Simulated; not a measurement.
Method: DFT PBE, scalar-relativistic, plane waves, PAW. All cells share a 420 eV cutoff and Γ-centred k meshes spaced at most about 0.3 Å⁻¹ (about 0.25 or finer for metals, 2π included). No spin polarisation.

All energies are static (0 K, no zero-point motion).

Task: Order these relaxed structures of Ti2RuC3 by energy, lowest first, with the energy over the lowest of them.
1.

```
CELL_PARAMETERS angstrom
3.80786 -1.49676 0.00000
3.80786 1.49676 0.00000
-2.48979 0.00000 5.27601
ATOMIC_POSITIONS crystal
Ti 0.43614 0.43614 0.19795
Ti 0.61609 0.61609 0.79874
Ru 0.80256 0.80256 0.50026
C 0.08345 0.08345 0.50856
C 0.13110 0.13110 0.08505
C 0.93067 0.93067 0.90943
```

2.

```
CELL_PARAMETERS angstrom
-1.52726 1.52726 6.44823
1.52726 -1.52726 6.44823
1.52726 1.52726 -6.44823
ATOMIC_POSITIONS crystal
Ti 0.66765 0.66765 0.00000
Ti 0.33235 0.33235 0.00000
Ru 0.00000 0.00000 0.00000
C 0.83326 0.83326 0.00000
C 0.16674 0.16674 0.00000
C 0.50000 0.50000 0.00000
```

3.

```
CELL_PARAMETERS angstrom
-1.54459 2.16912 4.48136
1.54459 -2.16912 4.48136
1.54459 2.16912 -4.48136
ATOMIC_POSITIONS crystal
Ti 0.33186 0.33186 0.00000
Ti 0.66814 0.66814 0.00000
Ru 0.00000 0.00000 0.00000
C 0.16882 0.66882 0.50000
C 0.83118 0.33118 0.50000
C 0.50000 0.00000 0.50000
```

Result: 3 (0 meV/atom), 2 (16 meV/atom), 1 (115 meV/atom). Forms: cell 3 Immm; cell 2 I4/mmm; cell 1 Cm. Counting C atoms around Ru and Ti (those within 1.25 times the shortest such distance or 1.15 times the sum of covalent radii): cell 3 has Ti 6, Ru 6; cell 2 has Ti 6, Ru 6; cell 1 has Ti 7, Ru 4. Cell 1 holds C–C pairs (shortest 1.43 Å) (bonds between like non-metal atoms; other contacts aren't counted). All come from invented guesses.

For metals, differences of a few meV/atom aren't resolved. Cells relaxed within their symmetry can be saddle points. Some types were kept out of the candidates beforehand, so the set may lack a known form.
